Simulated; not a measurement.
## Electric field gradients in LuPO4

The cell is a COD entry (listed for 773 K), its atoms then relaxed with PBE in this cell.

```
Lu P O
1.0
    -3.40450    3.40450    2.98840
     3.40450   -3.40450    2.98840
     3.40450    3.40450   -2.98840
Lu P O
2 2 8
Direct
  0.75000 0.25000 0.50000
  0.00000 0.00000 0.00000
  0.50000 0.50000 0.00000
  0.25000 0.75000 0.50000
  0.51447 0.33716 0.17731
  0.08716 0.40985 0.32269
  0.15985 0.33716 0.82269
  0.08716 0.76447 0.67731
  0.23553 0.91284 0.32269
  0.66284 0.48553 0.82269
  0.59015 0.91284 0.67731
  0.66284 0.84015 0.17731
```

Atom numbers follow the list; atoms alike are taken as one site, whose name carries the number of the first.

The numbers come from a DFT calculation (PBEsol, plane waves and PAW, scalar-relativistic, 420 eV cutoff, Γ-centred 5×5×5 k-points, Fermi–Dirac smearing 0.02 eV).

Conventions: |V_zz| ≥ |V_yy| ≥ |V_xx|, η = (V_xx − V_yy)/V_zz, C_Q = eQV_zz/h.

¹⁷⁵Lu: I = 7/2, Q = 3490 mb; O-17: I = 5/2, Q = -25.58 mb. Quadrupole moments are those of Pyykkö's year-2017 table.

```
site  atoms (order as listed)                         first shell  V_xx, V_yy, V_zz (10²¹ V/m²)     η  C_Q (MHz)
  Lu                     1, 2                  8 O at 2.26–2.35 Å             1.45, 1.45, -2.89  0.00       -244
   P                     3, 4                       4 O at 1.55 Å             0.31, 0.31, -0.62  0.00          –
   O     5, 6, 7, 8, 9, 10, …  1 P at 1.55 Å, 2 Lu at 2.26–2.35 Å            -3.52, -5.52, 9.04  0.22      -5.59
```

An axis of threefold or higher order runs through Lu and P, so V_zz lies along it and η is zero. At O V_zz points along its shortest bond, to P (within 4°).

P has no stable isotope with a ground-state quadrupole moment in the table, so no C_Q is given.

Without spin–orbit coupling the gradients at and beside Lu can be off by some per cent, at some sites by more.

The run took 21 s of wall time (21 s of CPU time) and 0.54 GiB at its peak, on 1 thread of Arm Neoverse V1 (aarch64; 8 cores open to the job, memory cap 2.5 GiB, no GPU), a shared host with a load of 0.3 a core.
